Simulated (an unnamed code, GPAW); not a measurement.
# Ballistic transport through 1,4-diethynylbenzene between two Pt chains, from relaxation to T(E), part 2 of 4

How well does 1,4-diethynylbenzene between two Pt chains conduct once its atoms have relaxed, and how much do cheaper levels lose?

GPAW 26.7.0 and the unnamed code; unnamed-code plane waves; relaxation of the junction with the lead ends held; PAW set soft_1 (the session's first sound run).

So far. Step 2 (Relaxing the atoms): The relaxation lowered the energy of the cell by 1.39 eV.

## Step 3: Plane waves, PBE

Plane waves give the reference curve, free of the bias of atom-centred orbitals.

This step: unnamed-code plane waves; Landauer transmission by layers, zero bias; PAW set soft_1 (unnamed code).

input.yaml reads:

```yaml
crystal:
  lattice:
    - [10.8102067226, 0.0, 0.0]
    - [0.0, 9.0, 0.0]
    - [0.0, 0.0, 48.1806335336]
  atoms:
    - { symbol: Pt, position: [0.5, 0.5, 0.0249062727] }
    - { symbol: Pt, position: [0.5, 0.5, 0.0747188182] }
    - { symbol: Pt, position: [0.5, 0.5, 0.1245313637] }
    - { symbol: Pt, position: [0.5, 0.5, 0.1743439092] }
    - { symbol: Pt, position: [0.5, 0.5, 0.2241564547] }
    - { symbol: Pt, position: [0.5, 0.5, 0.2739690002] }
    - { symbol: Pt, position: [0.5473377151, 0.4992670578, 0.3248117601] }
    - { symbol: Pt, position: [0.4694717555, 0.4992105026, 0.3740348796] }
    - { symbol: C, position: [0.4974254991, 0.4993518247, 0.4134209733] }
    - { symbol: C, position: [0.500951397, 0.4993911415, 0.4397705399] }
    - { symbol: C, position: [0.5006925782, 0.4994310508, 0.4693574338] }
    - { symbol: H, position: [0.7005787843, 0.5044231846, 0.4749179896] }
    - { symbol: H, position: [0.300630271, 0.4943911021, 0.4745841] }
    - { symbol: C, position: [0.6119501851, 0.5022655168, 0.4856929946] }
    - { symbol: C, position: [0.3888821785, 0.4966243063, 0.485515545] }
    - { symbol: C, position: [0.6114337156, 0.5022764421, 0.5145247272] }
    - { symbol: C, position: [0.3883587385, 0.4967670714, 0.5143462533] }
    - { symbol: H, position: [0.6996801978, 0.5044760583, 0.5254587821] }
    - { symbol: H, position: [0.2997228743, 0.4947003299, 0.5251196828] }
    - { symbol: C, position: [0.4996271037, 0.4995649716, 0.5306812604] }
    - { symbol: C, position: [0.4993305008, 0.4996484185, 0.5602674596] }
    - { symbol: C, position: [0.5027813824, 0.4997842193, 0.5866171002] }
    - { symbol: Pt, position: [0.5305776071, 0.5004867607, 0.6260072479] }
    - { symbol: Pt, position: [0.4525397621, 0.4990480059, 0.6752025678] }
    - { symbol: Pt, position: [0.5, 0.5, 0.7260309998] }
    - { symbol: Pt, position: [0.5, 0.5, 0.7758435453] }
    - { symbol: Pt, position: [0.5, 0.5, 0.8256560908] }
    - { symbol: Pt, position: [0.5, 0.5, 0.8754686363] }
    - { symbol: Pt, position: [0.5, 0.5, 0.9252811818] }
    - { symbol: Pt, position: [0.5, 0.5, 0.9750937273] }
kpoints:
  mp_grid: { grid: [1, 1, 2] }
hamiltonian:
  xc: pbe
  pseudopotentials: { kind: paw, paw: { folder: soft_1 } }
scf:
  occupations: { method: fermi_dirac, width: 0.1 }
output:
  transmission:
    leads: [[0, 1]]
    e_range: [-2, 2]
    de: 0.025
    kmesh: [1, 1]
    reduced_basis: true
  write_potential: true
  write_density: true
  volumetric_format: npy
  elf: true
```

Command:

```
$ dft run input.yaml --threads 4 --pin off --max-ram 8192MiB --backend cpu --events-out ev --progress --plain --runs-dir out
```

Numbers of over 12 decimals in the logs are rounded to 6 here.

Output:

```text
[...]
Crystal: 30 atoms, lattice volume = 4687.583 Å³
Basis set: ecut = 420 eV, 91487 PW (Γ)
Bands: 200, of which v1, the nominal top of the filled ones, is band 166 counted from 1 (165 counted from 0)
Symmetry: 1 space group operations
[...]
k-points: 2
[...]
SCF iter   1: F=—  HF=-202940.481204 eV  |F-HF|=—  |Δ(HF+E_count)|=         —  Δρ=3.54e-2  dr2=2.04e2  ethr=3.10e-3  ⟨swp⟩=6.5  Hψ=1576  notcnv=0  defer=7
[...]
SCF iter  13: F=-202921.237431 eV  HF=-202921.237431 eV  |F-HF|=3.32e-9  |Δ(HF+E_count)|=   1.15e-7  Δρ=9.20e-7  dr2=8.01e-8  ethr=3.01e-11  ⟨swp⟩=17.0  Hψ=1690  notcnv=0
SCF 1 converged in 13 iterations: F = -202921.237431 eV  dr2 = 8.01e-8
[...]
transmission: 8 of 76 steps passed
transmission: 16 of 76 steps passed
[...]
transmission: 76 of 76 steps passed
WARN: The output density's exchange-correlation potential varies sharply where the density is thin. Do not read a vacuum level from v_tot or v_xc, or from such a field of the output density. On a cell that repeats whose density bears no net charge and no dipole along the vacuum's axis use v_es (v_loc + v_h of the components); under efield.dipole_correction with no amplitude use v_es + v_field, which holds any externa [...]
SCF converged after 13 iterations
Free energy (F): -202921.237431 eV
[...]
Internal energy: -202920.093191 eV  (E = F + TS)
E sigma→0 (E₀):  -202920.665311 eV
Entropy (-TS):   -1.144240 eV (-38.141 meV/atom)
Fermi energy:    -4.301774 eV
[...]
--- Band table (eV) ---
  k-point 0: bands = [... 162 lower, -4.4846, -4.4571, -4.4567, -4.3381, -4.2893, -4.2151, -4.1857, -4.0439, ... 30 higher]
  k-point 1: bands = [... 162 lower, -4.5240, -4.4925, -4.4575, -4.2912, -4.2123, -4.1859, -4.1544, -4.1543, ... 30 higher]
--- Transmission ---
  basis      : 855 plane waves across, 76 finite elements along
  points     : 1, standing for a mesh of 1 x 1
  filling    : by the input's occupations and mesh, since the crystals that have channels conduct as metals do. If one of these is a semiconductor, that mesh has misplaced its level
  energies   : 161 from -2.000000 to 2.000000 eV about the Fermi level, 0.025000 eV apart; the leads are filled to 0.000000 eV, and channels, transmission and decay are at 0.000000 eV
  crystal 0  : Pt1, at the sites [0, 1], period 2.4000 Å, over 28.80 Å; its Hamiltonian steps by up to 17.1 meV
    offset         : up to 0.0000 Å between an atom of the period and one for which it stands
    filled         : 5.7 meV under the level at which it is neutral
    channels       : 4.000000e0 a spin
    conductance    : 3.1855e14 S/m² at 300 K; may be off by some 0.0 % by where its bands' edges are placed, 0.0 % from the distance to neutral
  junction   : crystal 0 to crystal 0, 0.70 to 46.48 Å
    transmission   : 6.994448e-1 a spin
    conductance    : 5.6628e13 S/m² at 300 K (5.6622e13 on every other energy)
    error estimate : 0.0 % from the energy spacing and 0.0 % from band edges of the leads and from resonances (wavevectors taken as independent; lower de), 9.2 % from the steps of its leads' Hamiltonians or their offsets (lay more layers), 1.6 % from the distance to neutral
    resistance     : 1.4520e-2 Ω µm² beyond half of each lead's own
```

Run time: 1.5 h. Hardware: 4 threads of Arm Neoverse V1, shared host; peak memory 7.3 GiB.

This step gave:

| Item | Value |
| --- | --- |
| free energy | -202921.2374 eV |
| lead level | 0 eV from the Fermi level |
| transmission at the Fermi level (one spin) | 0.6994 |
| open channels of the lead at the Fermi level (one spin) | 4 |
| step of the potential along the lead | 17.1 meV |
| offset of the lead | 0 Å |
| filling of the lead less its bulk value, in size | 5.7 meV |
| conductance | 0.7111 G₀ |

One spin. Transmission, zone mean against energy, zero at the Fermi level:

```
energy (eV)  transmission, zone mean
     -2.000                    0.646
     -1.900                    0.730
     -1.800                    0.815
     -1.700                    0.871
     -1.600                    0.891
     -1.575                    0.891
     -1.500                    0.881
     -1.400                    0.834
     -1.300                    0.881
     -1.200                    0.925
     -1.100                    0.967
     -1.000                    0.995
     -0.950                    0.999
     -0.900                    0.994
     -0.800                    0.755
     -0.700                    0.858
     -0.600                    0.956
     -0.525                     1.01
     -0.500                    0.999
     -0.400                    0.780
     -0.375                    0.994
     -0.300                    0.737
     -0.200                    0.550
     -0.100                    0.564
      0.000                    0.699
      0.100                    0.939
      0.150                     1.00
      0.200                    0.890
      0.300                    0.396
      0.400                    0.138
      0.500                   0.0508
      0.600                   0.0193
      0.700                  0.00622
      0.800                   9.8e-6
      0.900                   7.2e-6
      1.000                   5.6e-6
      1.100                   4.4e-6
      1.200                   3.5e-6
      1.300                   2.8e-6
      1.400                   2.2e-6
      1.500                   1.8e-6
      1.600                   1.4e-6
      1.700                   1.1e-6
      1.800                   8.5e-7
      1.900                   6.3e-7
      2.000                   4.5e-7
```

One spin. Open channels, zone mean against energy, zero at the Fermi level:

energy (eV), open channels, zone mean and a bar from the least value:
```
   -2.000       3.00 ############
   -1.900       3.00 ############
   -1.800       3.00 ############
   -1.700       3.00 ############
   -1.600       3.00 ############
   -1.500       4.00 ##################
   -1.400       6.00 ##############################
   -1.300       6.00 ##############################
   -1.200       6.00 ##############################
   -1.100       6.00 ##############################
   -1.000       6.00 ##############################
   -0.900       6.00 ##############################
   -0.800       6.00 ##############################
   -0.700       6.00 ##############################
   -0.600       6.00 ##############################
   -0.500       6.00 ##############################
   -0.400       4.00 ##################
   -0.300       4.00 ##################
   -0.200       4.00 ##################
   -0.100       4.00 ##################
    0.000       4.00 ##################
    0.100       4.00 ##################
    0.200       4.00 ##################
    0.300       4.00 ##################
    0.400       3.00 ############
    0.500       3.00 ############
    0.600       3.00 ############
    0.700       3.00 ############
    0.800       1.00 
    0.900       1.00 
    1.000       1.00 
    1.100       1.00 
    1.200       1.00 
    1.300       1.00 
    1.400       1.00 
    1.500       1.00 
    1.600       1.00 
    1.700       1.00 
    1.800       1.00 
    1.900       1.00 
    2.000       1.00
```

Crystal 0, spin -, k parallel (0, 0); distinct values, listed up to 1.5 1/Å. Table of Im kz of the slowest decaying states by energy, zero at the Fermi level:

```
energy (eV)  decay 1 (Å⁻¹)  decay 2 (Å⁻¹)  decay 3 (Å⁻¹)  decay 4 (Å⁻¹)
    -2.0000          0.387          0.617          0.617           1.38
    -1.7500          0.239          0.474          0.475           1.35
    -1.5000          0.232          0.232           1.33           1.35
    -1.2500           1.31           1.33           1.36           1.46
    -1.0000           1.28           1.30           1.34           1.43
    -0.7500           1.26           1.28           1.31           1.41
    -0.5000           1.23           1.26           1.29           1.39
    -0.2500          0.303          0.303           1.20           1.23
     0.0000          0.466          0.466           1.18           1.20
     0.2500          0.569           1.15           1.18           1.21
     0.5000          0.196          0.646          0.646           1.12
     0.7500          0.292          0.706           1.10           1.12
     1.0000          0.115          0.115          0.359          0.756
     1.2500          0.163          0.164          0.411          0.798
     1.5000          0.193          0.194          0.453          0.833
     1.7500          0.212          0.213          0.489          0.864
     2.0000          0.223          0.224          0.519          0.891
```

Crystal 0, spin -, k parallel (0, 0). The Re kz of states that move upwards by energy, zero at the Fermi level:

```
energy (eV)  channel 1 (Å⁻¹)  channel 2 (Å⁻¹)  channel 3 (Å⁻¹)  channel 4 (Å⁻¹)  channel 5 (Å⁻¹)  channel 6 (Å⁻¹)
     -2.000           -0.641           -0.640            0.727                -                -                -
     -1.800           -0.601           -0.601            0.747                -                -                -
     -1.600           -0.562           -0.562            0.768                -                -                -
     -1.400           -0.525           -0.524            0.143            0.144            0.277            0.790
     -1.200           -0.488           -0.487            0.393            0.427            0.428            0.814
     -1.000           -0.451           -0.450            0.483            0.608            0.608            0.839
     -0.800           -0.414           -0.414            0.558            0.773            0.773            0.868
     -0.600           -0.378           -0.377            0.622            0.902            0.952            0.952
     -0.400           -0.341           -0.340            0.678            0.943                -                -
     -0.200           -0.303           -0.302            0.726            0.995                -                -
      0.000           -0.263           -0.263            0.765             1.06                -                -
      0.200           -0.222           -0.221            0.799             1.17                -                -
      0.400           -0.175           -0.175            0.827                -                -                -
      0.600           -0.120           -0.119            0.852                -                -                -
      0.800            0.874                -                -                -                -                -
      1.000            0.895                -                -                -                -                -
      1.200            0.914                -                -                -                -                -
      1.400            0.933                -                -                -                -                -
      1.600            0.951                -                -                -                -                -
      1.800            0.968                -                -                -                -                -
      2.000            0.985                -                -                -                -                -
```

The electrostatic potential energy of an electron (with the applied field's), less the Fermi level, planar mean oscillates, so the rows of the table below give means over windows of 2.38 Å about each position, cut where the curve ends. Its first 14 maxima inside the range that stand out by 2 % of the span (Å: eV): 2.4: 5.79, 4.8: 5.78, 7.1: 5.78, 9.7: 5.77, 12.0: 5.78, 14.4: 5.79, 16.8: 5.69, 19.2: 5.67, 20.5: 5.41, 21.9: 5.11, 24.1: 4.68, 26.3: 5.11, 27.7: 5.41, 29.0: 5.67. Its first 14 minima: 1.2: 4.20, 3.6: 4.19, 5.9: 4.21, 8.3: 4.20, 10.9: 4.19, 13.2: 4.20, 15.6: 4.19, 18.0: 4.16, 19.9: 5.00, 21.3: 4.75, 23.2: 3.36, 25.0: 3.36, 26.9: 4.75, 28.3: 5.00.

Electrostatic potential energy of an electron (with the applied field's), less the Fermi level, planar mean against z; means over each step:

z (Å), electrostatic potential energy of an electron (with the applied field's), less the Fermi level, planar mean (eV) and a bar from the least value:
```
     1.19       4.99 #########################
     3.57       4.98 ########################
     5.95       4.99 #########################
     8.33       4.98 ########################
    10.71       4.98 ########################
    13.09       4.98 ########################
    15.47       4.97 ########################
    17.85       4.92 #######################
    20.23       5.20 ##############################
    22.61       4.18 ###
    24.99       4.05 
    27.37       5.07 ###########################
    29.75       4.91 #######################
    32.13       4.95 ########################
    34.51       5.00 #########################
    36.89       4.98 ########################
    39.27       4.99 #########################
    41.65       5.00 #########################
    44.03       4.99 #########################
    46.41       5.00 #########################
```

The valence density, planar mean oscillates, so the rows of the table below give means over windows of 2.38 Å about each position, cut where the curve ends. Its first 14 maxima inside the range that stand out by 2 % of the span (Å: e/Å³): 1.2: 0.165, 3.6: 0.164, 5.9: 0.163, 8.3: 0.162, 10.9: 0.163, 13.2: 0.164, 15.6: 0.163, 18.0: 0.164, 20.8: 0.0349, 23.0: 0.0985, 25.1: 0.0985, 27.4: 0.0349, 30.2: 0.164, 32.6: 0.163. Its first 14 minima: 2.4: 0.0188, 4.8: 0.0188, 7.1: 0.0190, 9.7: 0.0191, 12.0: 0.0188, 14.4: 0.0171, 16.8: 0.0180, 19.2: 0.0230, 21.9: 0.0269, 24.1: 0.0551, 26.3: 0.0269, 29.0: 0.0231, 31.4: 0.0181, 33.8: 0.0172.

The valence density, planar mean by z; means over each step:

```
z (Å)  valence density, planar mean (e/Å³)
 1.19                               0.0776
 3.57                               0.0775
 5.95                               0.0776
 8.33                               0.0775
10.71                               0.0775
13.09                               0.0774
15.47                               0.0775
17.85                               0.0778
20.23                               0.0310
22.61                               0.0583
24.99                               0.0654
27.37                               0.0316
29.75                               0.0787
32.13                               0.0777
34.51                               0.0766
36.89                               0.0773
39.27                               0.0773
41.65                               0.0774
44.03                               0.0772
46.41                               0.0773
```

Electrostatic potential energy in the ca plane at fractional y = 0.494, with atoms of Pt and C and H within 0.2 Å of it. With pseudopotentials it is smooth inside the atoms' cores, unlike the true potential.

Values in eV, 13 rows by 16 columns, each cell a mean:
```
  2   2   2   2   2   2   2   2   2   1   1   1   1   1   1   1
  2   2   2   2   2   2   2   2   2   1   1   1   1   1   1   1
  2   2   2   2   2   2   2   2   2   1   1   0   0   0   0   0
  2   2   2   1   1   1   2   2   2   2   1  -5 -15  -2 -17  -1
  0   1   0   0 -11 -10   0   1   2   1   1  -3 -39 -29 -32  -1
-30 -11 -37 -12 -52 -48  -7 -14  -5 -13 -17 -14 -36 -24 -33 -12
-57 -26 -64 -24 -35 -32 -32 -61 -28 -47 -51 -40 -29  -5 -40 -37
-19  -6 -24  -5  -1  -1 -20 -45  -9  -7  -7  -8 -43 -33 -36  -6
  1   1   1   1   2   2   0  -2   1   2   1  -4 -33 -20 -29  -1
  2   2   2   2   2   2   2   1   2   2   1  -3 -10  -1 -12  -1
  2   2   2   2   2   2   2   2   2   1   1   0   0   0   0   1
  2   2   2   2   2   2   2   2   2   1   1   1   1   1   1   1
  2   2   2   2   2   2   2   2   2   1   1   1   1   1   1   1
```
Columns run along c (16.0 Å, from fractional 0.23 to 0.56 of the cell; values clipped at the 3rd and 97th percentile), rows up along a (10.8 Å). Atoms in or near the plane, at fractional coordinates: Pt at (0.27, 0.50), Pt at (0.32, 0.55), Pt at (0.37, 0.47), C at (0.41, 0.50), C at (0.44, 0.50), C at (0.47, 0.50), H at (0.47, 0.70), H at (0.47, 0.30), C at (0.49, 0.61), C at (0.49, 0.39), C at (0.51, 0.61), C at (0.51, 0.39), H at (0.53, 0.70), H at (0.53, 0.30) and more.

Valence density in the ca plane at fractional y = 0.494, with atoms of Pt and C and H within 0.2 Å of it. It is the smooth field of the valence electrons, not physical close to the nuclei.

Ten steps, logarithmic in the rise over the least value, from '0' (0 e/Å³) to '9' (11 e/Å³), each cell a mean:
```
00000000000000000000000000000000000000000000
00000000000000000000000000000000000000000000
00000000000000000000000000000000000000000000
00000000000000000000000000000000000000000000
00000000000000000000000000000000000000000000
00000000000000000000001110001110000000000000
00000000000000000000024432123441000000000000
01111100000000000000025654345642000000000011
23554210000000000000124666566542000000011233
36887422222111222222234666666542222222223577
58999633455434445554455654445654445555545899
47998545898655566666666542234666666666655899
34665336999755566655556643335665555665554677
12222225898643444433345665556654334433332334
00000112455321111111124666666542111111111111
00000001222100000000125665556642000000000000
00000000000000000000025643235642000000000000
00000000000000000000013321012321000000000000
00000000000000000000000000000000000000000000
00000000000000000000000000000000000000000000
00000000000000000000000000000000000000000000
00000000000000000000000000000000000000000000
00000000000000000000000000000000000000000000
00000000000000000000000000000000000000000000
```
Columns run along c (16.0 Å, from fractional 0.31 to 0.64 of the cell), rows up along a (10.8 Å). Atoms in or near the plane, at fractional coordinates: Pt at (0.32, 0.55), Pt at (0.37, 0.47), C at (0.41, 0.50), C at (0.44, 0.50), C at (0.47, 0.50), H at (0.47, 0.70), H at (0.47, 0.30), C at (0.49, 0.61), C at (0.49, 0.39), C at (0.51, 0.61), C at (0.51, 0.39), H at (0.53, 0.70), H at (0.53, 0.30), C at (0.53, 0.50) and more.

(Part 2 of 4 ends here.)

[Logs are printed without paths, hosts, clocks, repeated set-up lines and the standing remarks that a program may print on its own settings, such as how far it seeks lower states.]

[Hosts, paths, dates, database ids (printed as entryN), source tags and the programs' standing remarks are cut or masked in the printed files.]
